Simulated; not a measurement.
The calculation used an electronic-structure code, DFT PBE, scalar-relativistic, plane waves, PAW. All cells share a 420 eV cutoff and Γ-centred k meshes spaced at most about 0.3 Å⁻¹ (about 0.25 or finer for metals, 2π included). No spin polarisation.

Temperature and zero-point effects are left out.

Two forms of Cs₂ScCd₂ were relaxed alike.

A.

Space group P4/nmm:1 (No. 129). a = 5.261 Å, b = 5.261 Å, c = 18.897 Å, α = 90.00°, β = 90.00°, γ = 90.00°
```
atom  site  symmetry       x       y       z
  Cs    2a      -4m2  0.5000  0.5000  0.0000
  Cs    2c       4mm  0.5000  0.0000  0.2608
  Sc    2c       4mm  0.5000  0.0000  0.5001
  Cd    4f      2mm.  0.5000  0.5000  0.4157
```

B.

Space group P4/mmm (No. 123). a = 4.154 Å, b = 4.154 Å, c = 12.724 Å, α = 90.00°, β = 90.00°, γ = 90.00°
| atom | site | symmetry | x | y | z |
| --- | --- | --- | --- | --- | --- |
| Cs | 2g | 4mm | 0.0000 | 0.0000 | 0.7856 |
| Sc | 1b | 4/mmm | 0.0000 | 0.0000 | 0.5000 |
| Cd | 1c | 4/mmm | 0.5000 | 0.5000 | 0.0000 |
| Cd | 1d | 4/mmm | 0.5000 | 0.5000 | 0.5000 |

Question: Which form is favoured at zero pressure, and by what margin per atom?

Answer: A is lower, by 129 meV/atom. A has space group P4/nmm (No. 129), 52.3 Å³/atom and no gap on its mesh; B has space group P4/mmm (No. 123), 43.9 Å³/atom and no gap. Counting all near atoms (those within 1.25 times the shortest distance at each site; a plus sign parts nearer from farther groups; a slash parts the counts of unlike sites), A has Cs 4/4+1, Sc 8+4, Cd 5+4 and B has Cs 1+8, Sc 4+2, Cd 4/12. The lower one is the more open, so pressure narrows the difference. Even the lower one lies +0.13 eV/atom against the reference forms of the elements (uncorrected), so neither is stable at this level. In A, around Cs on a site of symmetry -4m2 lie 4 Cs at 3.72 Å and 4 Cs at 5.26 Å; Sc has 8 Cd at 3.07–3.08 Å, 4 Sc at 3.72 Å and 1 Cs at 4.52 Å; around Cd lie 4 Sc at 3.07–3.08 Å, 1 Cd at 3.18 Å, 4 Cd at 3.72 Å and 2 Cs at 3.94 Å; 1 more site not described. In B, Cs is surrounded by 1 Sc at 3.63 Å, 4 Cd at 4.01 Å, 4 Cs at 4.15 Å and 4 Cd at 4.67 Å; around Sc lie 4 Cd at 2.94 Å and 2 Cs at 3.63 Å; Cd on its first site is surrounded by 8 Cs at 4.01 Å and 4 Cd at 4.15 Å; 1 more site not described. Both come from invented guesses. The lowest form computed isn't among them: it has space group Cmmm (No. 65), 41.5 Å³/atom and lies 63 meV/atom below the best shown.

Cells relaxed within their symmetry can be saddle points. Some candidate types were left out of the draw beforehand, so a known form may be missing.
